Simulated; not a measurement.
TiGe₂ under strain — ⁴⁷Ti nuclear quadrupole resonance

Cell: a COD entry, relaxed with PBE at fixed cell and then changed (z compressed by 3 %, ions relaxed).

```xyz
6
Lattice="0.0000 4.2970 4.2990 2.5150 0.0000 4.2990 2.5150 4.2970 0.0000" Properties=species:S:1:pos:R:3 pbc="T T T"
Ti    0.0000    0.0000    0.0000
Ti    1.2575    2.1485    2.1495
Ge    2.5150    4.2970    5.7573
Ge    2.5150    4.2970    2.8408
Ge    3.7725    6.4455    4.9903
Ge    3.7725    6.4455    7.9068
```

Sites (sets of like atoms) are named by element and the number of their first atom in this list.

Level of theory: DFT, PBE, plane waves and PAW, scalar-relativistic, 420 eV cutoff, Γ-centred 12×12×12 k-points, Fermi–Dirac smearing 0.05 eV.

⁴⁷Ti: I = 5/2, Q = 302.0 mb (year-2017 value). Static lattice, zero field.

Problem. The simulated lines lie at 3.00, 5.64 MHz. What are |C_Q|, η and |V_zz| at Ti?

Solution. For I = 5/2 and η = 0 the lines are 3|C_Q|/20 and twice that; η pulls their ratio below 2. Here |C_Q| = 19.0 MHz, η = 0.23 and |V_zz| = 2.60 × 10²¹ V/m². The calculation gives V_zz negative; the lines don't show the sign. The site has 10 Ge at 2.58–2.91 Å, 4 Ti at 3.29 Å.

With no gap above 0.1 eV, as in a metal, the gradients converge slowly in k; expect changes of a tenth or more on a denser mesh. At this changed cell the PBE pressure is 6 GPa.

Run time: the run behind this (6 atoms in its input) took 2.3 min on one thread of Intel Xeon Platinum 8488C (Sapphire Rapids), with a peak memory of 1.4 GiB. Command: `dft run input.yaml --threads 1 --pin off --max-ram 3072MiB --backend cpu --events-out ev --progress --plain --runs-dir out`. The host was shared with other jobs. The program was a development build.
